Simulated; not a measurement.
Equation of state of tungsten, bcc

These are results of an electronic-structure code, DFT, BLYP, plane waves (420 eV) with PAW, scalar-relativistic, not measurements. The PAW files were generated under PBE, with cores re-solved for the functional.

The cell is scaled uniformly from the relaxed one, with fractional coordinates and shape fixed. Energies are extrapolated to zero smearing, pressures are those at the given smearing. Magnetic state: spin not included.

```json
{"V (Å³/atom)": "14.691", "E − E₀ (meV/atom)": "256.3", "P (GPa)": "45.95"}
{"V (Å³/atom)": "15.358", "E − E₀ (meV/atom)": "105.3", "P (GPa)": "27.29"}
{"V (Å³/atom)": "16.026", "E − E₀ (meV/atom)": "24.3", "P (GPa)": "12.20"}
{"V (Å³/atom)": "16.694", "E − E₀ (meV/atom)": "-0.1", "P (GPa)": "-0.02"}
{"V (Å³/atom)": "17.362", "E − E₀ (meV/atom)": "21.5", "P (GPa)": "-9.91"}
{"V (Å³/atom)": "18.029", "E − E₀ (meV/atom)": "80.2", "P (GPa)": "-17.89"}
{"V (Å³/atom)": "18.697", "E − E₀ (meV/atom)": "168.8", "P (GPa)": "-24.31"}
```

Problem. Fit a third-order Birch-Murnaghan equation.

Solution. V₀ = 16.69 Å³/atom, B₀ = 274 GPa, B₀′ = 4.3.

Cost: 7 timed runs behind this (BLYP equation of state) took 5.2 to 6 s of wall time each (median 5.6 s), on 2 threads (processor not recorded). The program was a development build.
